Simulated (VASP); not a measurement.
**BeSe (zincblende): a PBE dielectric-response calculation in VASP**

INCAR

```
LEPSILON = .TRUE.
NELM = 120
PREC = Accurate
IBRION = -1
ISIF = 2
LASPH = .TRUE.
LREAL = .FALSE.
LWAVE = .FALSE.
LCHARG = .FALSE.
NSW = 0
EDIFF = 1E-8
ISMEAR = 0
GGA = PE
SIGMA = 0.01
NBANDS = 11
ENCUT = 520
```

KPOINTS

```
KPOINTS created by Atomic Simulation Environment
0
Gamma
12 12 12
0 0 0
```

POSCAR

```
Be Se
 1.0000000000000000
    -0.0000000000000000    2.5810353740689878    2.5810353740689878
     2.5810353740689878    0.0000000000000000    2.5810353740689878
     2.5810353740689878    2.5810353740689878    0.0000000000000000
 Be  Se
   1   1
Cartesian
  0.0000000000000000  0.0000000000000000  0.0000000000000000
  1.2905176870344939  1.2905176870344939  1.2905176870344939
```

VASP ran with the recommended PBE PAW datasets (8 valence electrons in the cell).

Command

```
mpirun -np 1 vasp_std
```

From OUTCAR

```
k-points           NKPTS =     72   k-points in BZ     NKDIM =     72   number of bands    NBANDS=     11

   NELECT =       8.0000    total number of electrons

   dimension x,y,z NGX =    28 NGY =   28 NGZ =   28
   dimension x,y,z NGXF=    56 NGYF=   56 NGZF=   56

  energy-cutoff  :      520.00
  volume of cell :       34.39
      direct lattice vectors                 reciprocal lattice vectors
     0.000000000  2.581035374  2.581035374    -0.193720708  0.193720708  0.193720708
     2.581035374  0.000000000  2.581035374     0.193720708 -0.193720708  0.193720708
     2.581035374  2.581035374  0.000000000     0.193720708  0.193720708 -0.193720708

 k-points in reciprocal lattice and weights: KPOINTS created by Atomic Simulation Env
   0.00000000  0.00000000  0.00000000       0.001
   0.08333333  0.00000000  0.00000000       0.005
   0.16666667  0.00000000  0.00000000       0.005
   0.25000000  0.00000000  0.00000000       0.005
   0.33333333  0.00000000  0.00000000       0.005
   0.41666667  0.00000000  0.00000000       0.005
   0.50000000  0.00000000  0.00000000       0.002
   0.08333333  0.08333333  0.00000000       0.003
   ...

 E-fermi :   3.3340

 k-point     1 :       0.0000    0.0000    0.0000
  band No.  band energies     occupation
      1     -10.4722      2.00000
      2       3.2597      2.00000
      3       3.2597      2.00000
      4       3.2597      2.00000
      5       7.5484      0.00000
      6       8.2706      0.00000
      7       8.2706      0.00000
      8       8.2706      0.00000
      9      15.2308      0.00000
     10      15.7440      0.00000
     11      15.7440      0.00000

 k-point     2 :       0.0833    0.0000    0.0000
  band No.  band energies     occupation
      1     -10.4043      2.00000
      2       2.5943      2.00000
      3       3.1613      2.00000
      4       3.1613      2.00000
      5       7.7570      0.00000
      6       8.4361      0.00000
      7       8.4361      0.00000
      8       8.7395      0.00000
      9      15.1865      0.00000
     10      15.1865      0.00000
     11      15.3377      0.00000

 k-point     3 :       0.1667    0.0000    0.0000
  band No.  band energies     occupation
      1     -10.2083      2.00000
      2       1.2651      2.00000
      3       2.9214      2.00000
      4       2.9214      2.00000
      5       7.7790      0.00000
      6       8.8178      0.00000
      7       8.8178      0.00000
      8      10.0740      0.00000
      9      14.5624      0.00000
     10      14.5624      0.00000
     11      15.4333      0.00000

 k-point     4 :       0.2500    0.0000    0.0000
  band No.  band energies     occupation
      1      -9.9109      2.00000
      2      -0.1076      2.00000
      3       2.6441      2.00000
      4       2.6441      2.00000
      5       7.7082      0.00000
      6       9.1563      0.00000
      7       9.1563      0.00000
      8      11.5272      0.00000
      9      14.5084      0.00000
     10      14.5084      0.00000
     11      15.2808      0.00000

 k-point     5 :       0.3333    0.0000    0.0000
  band No.  band energies     occupation
      1      -9.5671      2.00000
      2      -1.2794      2.00000
      3       2.4069      2.00000
      4       2.4069      2.00000
      5       7.6305      0.00000
      6       9.2772      0.00000
      7       9.2772      0.00000
      8      12.6591      0.00000
      9      15.1829      0.00000
     10      15.1829      0.00000
     11      15.3241      0.00000

 k-point     6 :       0.4167    0.0000    0.0000
  band No.  band energies     occupation
      1      -9.2736      2.00000
      2      -2.0873      2.00000
      3       2.2521      2.00000
      4       2.2521      2.00000
      5       7.5750      0.00000
      6       9.2526      0.00000
      7       9.2526      0.00000
      8      13.1534      0.00000
      9      15.9998      0.00000
     10      16.4274      0.00000
     11      16.4274      0.00000

 k-point     7 :       0.5000    0.0000    0.0000
  band No.  band energies     occupation
      1      -9.1541      2.00000
      2      -2.3807      2.00000
      3       2.1988      2.00000
      4       2.1988      2.00000
      5       7.5551      0.00000
      6       9.2259      0.00000
      7       9.2259      0.00000
      8      13.2393      0.00000
      9      16.7075      0.00000
     10      17.4882      0.00000
     11      17.4882      0.00000

 k-point     8 :       0.0833    0.0833    0.0000
  band No.  band energies     occupation
      1     -10.3817      2.00000
      2       2.6924      2.00000
      3       2.9628      2.00000
      4       2.9628      2.00000
      5       7.8296      0.00000
      6       8.4466      0.00000
      7       8.7217      0.00000
      8       8.7217      0.00000
      9      14.2621      0.00000
     10      15.6026      0.00000
     11      15.8878      0.00000

 k-point     9 :       0.1667    0.0833    0.0000
  band No.  band energies     occupation
      1     -10.2283      2.00000
      2       1.6473      2.00000
      3       2.6630      2.00000
      4       2.8345      2.00000
      5       7.8864      0.00000
      6       8.6042      0.00000
      7       9.2071      0.00000
      8       9.7290      0.00000
      9      13.5494      0.00000
     10      15.5959      0.00000
     11      15.9035      0.00000

 k-point    10 :       0.2500    0.0833    0.0000
  band No.  band energies     occupation
      1      -9.9638      2.00000
      2       0.3248      2.00000
      3       2.3699      2.00000
      4       2.5989      2.00000
      5       7.9615      0.00000
      6       8.8284      0.00000
      7       9.6332      0.00000
      8      10.8344      0.00000
      9      13.5974      0.00000
     10      15.4099      0.00000
     11      15.9238      0.00000

 k-point    11 :       0.3333    0.0833    0.0000
  band No.  band energies     occupation
      1      -9.6323      2.00000
      2      -0.8889      2.00000
      3       2.1522      2.00000
      4       2.3016      2.00000
      5       7.9455      0.00000
      6       9.0390      0.00000
      7       9.7885      0.00000
      8      11.7002      0.00000
      9      14.4993      0.00000
     10      15.7545      0.00000
     11      15.8877      0.00000

 k-point    12 :       0.4167    0.0833    0.0000
  band No.  band energies     occupation
      1      -9.3150      2.00000
      2      -1.8084      2.00000
      3       2.0304      2.00000
      4       2.0434      2.00000
      5       7.9085      0.00000
      6       9.0900      0.00000
      7       9.7068      0.00000
      8      12.6150      0.00000
      9      15.2353      0.00000
     10      16.3381      0.00000
     11      16.9495      0.00000

 k-point    13 :       0.5000    0.0833    0.0000
  band No.  band energies     occupation
      1      -9.1294      2.00000
      2      -2.2740      2.00000
      3       1.8376      2.00000
      4       2.0540      2.00000
      5       7.8969      0.00000
      6       9.1183      0.00000
      7       9.5567      0.00000
      8      13.2707      0.00000
      9      15.7281      0.00000
     10      17.3603      0.00000
     11      17.4901      0.00000

 k-point    14 :      -0.4167    0.0833    0.0000
  band No.  band energies     occupation
      1      -9.1696      2.00000
      2      -2.1768      2.00000
      3       1.7522      2.00000
      4       2.1795      2.00000
      5       7.9228      0.00000
      6       9.2225      0.00000
      7       9.4386      0.00000
      8      13.2818      0.00000
      9      15.8551      0.00000
     10      16.0658      0.00000
     11      17.5822      0.00000

 k-point    15 :      -0.3333    0.0833    0.0000
  band No.  band energies     occupation
      1      -9.4134      2.00000
      2      -1.5427      2.00000
      3       1.7894      2.00000
      4       2.4019      2.00000
      5       7.9788      0.00000
      6       9.3405      0.00000
      7       9.3852      0.00000
      8      12.6412      0.00000
      9      14.6822      0.00000
     10      15.5391      0.00000
     11      17.0454      0.00000

 k-point    16 :      -0.2500    0.0833    0.0000
  band No.  band energies     occupation
      1      -9.7471      2.00000
      2      -0.5112      2.00000
      3       1.9538      2.00000
      4       2.6863      2.00000
      5       8.0468      0.00000
      6       9.1544      0.00000
      7       9.4517      0.00000
      8      11.6468      0.00000
      9      13.8498      0.00000
     10      15.2291      0.00000
     11      16.2362      0.00000

 ...

 MACROSCOPIC STATIC DIELECTRIC TENSOR (including local field effects in DFT)
 ------------------------------------------------------
           6.023775     0.000000     0.000000
           0.000000     6.023775    -0.000000
           0.000000     0.000000     6.023775

 BORN EFFECTIVE CHARGES (including local field effects) (in |e|, cummulative output)
 ---------------------------------------------------------------------------------
 ion    1
    1     1.55283     0.00000    -0.00000
    2     0.00000     1.55283     0.00000
    3     0.00000     0.00000     1.55283
 ion    2
    1    -1.55283     0.00000     0.00000
    2     0.00000    -1.55283     0.00000
    3    -0.00000    -0.00000    -1.55283

  Total        0.1895845      0.1895845      0.1895845     -0.0000000     -0.0000000     -0.0000000
  in kB        8.8328650      8.8328650      8.8328650     -0.0000000     -0.0000000     -0.0000000
  external PRESSURE =       8.8328650 kB  Pullay stress =       0.0000000 kB

 POSITION                                       TOTAL-FORCE (eV/Angst)
 -----------------------------------------------------------------------------------
      0.00000      0.00000      0.00000         0.000000      0.000000      0.000000
      1.29052      1.29052      1.29052        -0.000000     -0.000000     -0.000000
 -----------------------------------------------------------------------------------
    total drift:                                0.000000      0.000000      0.000000

  FREE ENERGIE OF THE ION-ELECTRON SYSTEM (eV)
  ---------------------------------------------------
  free  energy   TOTEN  =        -8.8584931284 eV

  energy  without entropy=       -8.8584931284  energy(sigma->0) =       -8.85849313
```

```yaml
ε∞_with_local_fields_xx_yy_zz: 6.02, 6.02, 6.02
mean_Born_charge_by_atom_in_the_order_of_the_cell: 1.55, -1.55 e
```

The run took about 5.8 min on one core of a shared host (Intel Xeon Platinum 8488C) and held 0.41 GiB at most.
